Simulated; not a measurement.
## Surface calculation: hcp Zr (0001), 6 layers

The slab is cut from the hcp crystal, the stable phase, as relaxed on PAW files (22.47 Å³/atom), with 16 Å of vacuum and a dipole correction:

```yaml
crystal:
  lattice:
    - [3.18516, 0.00000, 0.00000]
    - [-1.59258, 2.75843, 0.00000]
    - [0.00000, 0.00000, 28.78700]
  atoms:
    - { symbol: Zr, position: [0.83333, 0.16667, 0.27790] }
    - { symbol: Zr, position: [0.16667, 0.83333, 0.36674] }
    - { symbol: Zr, position: [0.83333, 0.16667, 0.45558] }
    - { symbol: Zr, position: [0.16667, 0.83333, 0.54442] }
    - { symbol: Zr, position: [0.83333, 0.16667, 0.63326] }
    - { symbol: Zr, position: [0.16667, 0.83333, 0.72210] }
```

All numbers are PBEsol results (scalar-relativistic) from the program, with a Γ-centred 15×15×1 k mesh, Fermi–Dirac smearing of 0.05 eV, no spin polarisation. Methods: LAPW: all electrons, basis error target 1 meV/atom; PAW: frozen-core files, cutoff 420 eV.

The bulk energy comes from a cell in the slab's orientation on a 15×15×8 mesh. The surface energy is (E(slab) − N·E(bulk))/2A at zero smearing, the mean of both faces; thin slabs carry quantum-size effects.

The PAW files were made under PBE.

Q: As cut, the LAPW slab lies 2.034 eV above 6 atoms of bulk. What surface energy is that?

A: Over two faces of 8.79 Å² it is 115.7 meV/Å², and times 16.02 J/m² per eV/Å² that gives γ = 1.854 J/m².

Q: What do relaxation and the other method give, and what work function comes out?

A: 

```
method  γ as cut (J/m²)  γ relaxed (J/m²)  Φ as cut (eV)  Φ relaxed (eV)
  LAPW            1.854             1.769           4.33            4.29
   PAW            1.854             1.769           4.33            4.29
```

Q: How do the spacings between the planes relax?

A: From the bottom face up: d12 -5.9 % of 2.557 Å, d23 +1.5 % of 2.557 Å, d34 +0.4 % of 2.557 Å, d45 +1.5 % of 2.557 Å, d56 -5.9 % of 2.557 Å.

Q: A field of 0.5 V/Å is applied along the normal, atoms held. What follows?

A: LAPW finds an induced dipole of 0.4204 e·Å a cell (PAW 0.4206), that is 17.32 Å for 4πα over the area, against 12.57 Å between the outer atoms.

Q: A 3d core hole is made on one atom of each kind in every 1×1 cell (PAW hole dataset, neutral cell, valence without spin). What does it cost by layer?

A: layer 1 178.00 eV, layer 2 177.74 eV, layer 3 177.80 eV. Shifts between layers mean more than the absolute values, and a whole layer of holes screens otherwise than one hole.

Q: In the relaxed 1×1 cell, replace the outer, then the middle Zr by Nb, which changes a whole layer. What shift does this Z+1 picture give?

A: E(outer) − E(middle) = +0.22 eV by LAPW and +0.22 eV by PAW; a positive value puts the surface line at higher binding energy.

Time and hardware: 13 timed runs behind this (inputs of 2 to 6 atoms) needed 1.8 to 88 s of wall time each (median 31 s), on 2 threads of Intel Xeon 6975P-C (Granite Rapids). Launch command: `dft run input.yaml --threads 2 --pin off --max-ram 4096MiB --backend cpu --events-out ev --progress --plain --runs-dir out`. The hosts were shared, so the times are rough. The program was a development build.
